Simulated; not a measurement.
Structure: an ordered 8-atom cell of Sc3AlN4 on the wurtzite lattice (Imm2) (no longer in that coordination), at its r2SCAN minimum. Space group Imm2 (No. 44), orthorhombic; a = 3.580 Å, b = 8.857 Å, c = 6.318 Å in the conventional setting, 12.52 Å³ an atom. Al has 5 N at 1.94–2.21 Å; Sc has 5 N at 2.08–2.26 Å; N has 4 Sc at 2.08–2.22 Å and 1 Al at 2.21 Å; N has 1 Al at 1.94 Å and 4 Sc at 2.12–2.26 Å; Sc has 5 N at 2.12–2.26 Å; N has 2 Al at 2.04 Å and 3 Sc at 2.18–2.26 Å.

```
Al Sc N
1.0
     5.39245   -1.79002   -0.71584
     5.39245    1.79002   -0.71584
    -2.95999    0.00000    5.58146
Al Sc N
1 3 4
Direct
  0.03123 0.03123 0.37143
  0.28577 0.28577 0.95154
  0.53125 0.53125 0.85857
  0.77672 0.77672 0.44250
  0.78180 0.78180 0.11638
  0.03126 0.03126 0.67798
  0.28072 0.28072 0.61529
  0.53125 0.53125 0.21631
```

4 runs of the program on this cell differ in the functional (and in the settings that go with it). Levels are in eV from each run's valence top; v1 is the last filled band, c1 the first empty one.

Run A, mean stress +2.2 GPa (compression positive):

| point | v4 | v3 | v2 | v1 | c1 | c2 |
| --- | --- | --- | --- | --- | --- | --- |
| Γ | -2.32 | -1.98 | -1.73 | 0.00 | 2.09 | 2.74 |
| X | -2.48 | -2.20 | -1.69 | -1.08 | 2.08 | 2.63 |
| F₀ | -2.09 | -1.87 | -1.65 | -1.00 | 0.99 | 1.82 |
| Λ₀ | -2.35 | -2.22 | -1.43 | -1.32 | 2.16 | 2.99 |
| R | -1.91 | -1.82 | -1.63 | -1.01 | 1.98 | 2.15 |
| W | -1.88 | -1.52 | -1.34 | -1.32 | 2.10 | 2.50 |

Run B, mean stress -1.0 GPa (compression positive):

| point | v4 | v3 | v2 | v1 | c1 | c2 |
| --- | --- | --- | --- | --- | --- | --- |
| Γ | -2.54 | -2.14 | -1.92 | 0.00 | 3.13 | 4.14 |
| X | -2.75 | -2.43 | -1.89 | -1.16 | 3.40 | 3.80 |
| F₀ | -2.32 | -2.00 | -1.90 | -1.12 | 2.12 | 2.95 |
| Λ₀ | -2.60 | -2.43 | -1.58 | -1.41 | 3.49 | 4.16 |
| R | -2.08 | -2.02 | -1.83 | -1.08 | 3.28 | 3.28 |
| W | -2.07 | -1.65 | -1.45 | -1.41 | 3.23 | 3.84 |

Run C, mean stress -1.0 GPa (compression positive):

| point | v4 | v3 | v2 | v1 | c1 | c2 |
| --- | --- | --- | --- | --- | --- | --- |
| Γ | -2.58 | -2.18 | -1.96 | 0.00 | 3.82 | 4.86 |
| X | -2.80 | -2.47 | -1.93 | -1.18 | 4.12 | 4.52 |
| F₀ | -2.36 | -2.04 | -1.93 | -1.14 | 2.82 | 3.65 |
| Λ₀ | -2.64 | -2.47 | -1.61 | -1.43 | 4.22 | 4.87 |
| R | -2.12 | -2.06 | -1.87 | -1.10 | 3.99 | 4.00 |
| W | -2.11 | -1.68 | -1.48 | -1.44 | 3.94 | 4.57 |

Run D, mean stress 0.0 GPa (compression positive):

| point | v4 | v3 | v2 | v1 | c1 | c2 |
| --- | --- | --- | --- | --- | --- | --- |
| Γ | -2.39 | -2.03 | -1.77 | 0.00 | 2.55 | 3.17 |
| X | -2.55 | -2.25 | -1.71 | -1.11 | 2.49 | 3.04 |
| F₀ | -2.14 | -1.91 | -1.69 | -1.03 | 1.37 | 2.17 |
| Λ₀ | -2.41 | -2.27 | -1.44 | -1.35 | 2.57 | 3.42 |
| R | -1.96 | -1.85 | -1.66 | -1.03 | 2.38 | 2.53 |
| W | -1.93 | -1.55 | -1.36 | -1.35 | 2.48 | 2.90 |

Q: Match the runs to PBE, r2SCAN, HSE06, PBE0.

A: A is PBE, B is HSE06, C is PBE0, D is r2SCAN. In order of the gap: PBE 0.89, r2SCAN 1.27, HSE06 2.01, PBE0 2.70 eV. The stress vanishes for r2SCAN, which relaxed the cell.

(Calculated; spin-unpolarised; the phase may be known or hypothetical.)

The stress of a hybrid is loosely converged in these runs.

The meshes of the hybrids are coarse, so their gaps aren't converged to the digits shown.

Wall-clock times with 8 atoms in the input: PBE band structure, 18 s; r2SCAN single point, 34 s; r2SCAN relaxation, 2 min; HSE06 single point, 2.4 min; PBE0 single point, 2.5 min; PBE relaxation, 3.4 min. They ran on 4 threads of Arm Neoverse V1. Launch command: `dft run input.yaml --threads 4 --pin off --max-ram 6451MiB --backend cpu --events-out ev --progress --plain --runs-dir out`. The times give a sense of scale, and aren't a controlled comparison. The hosts were shared, so the times are rough. The program was a development build.
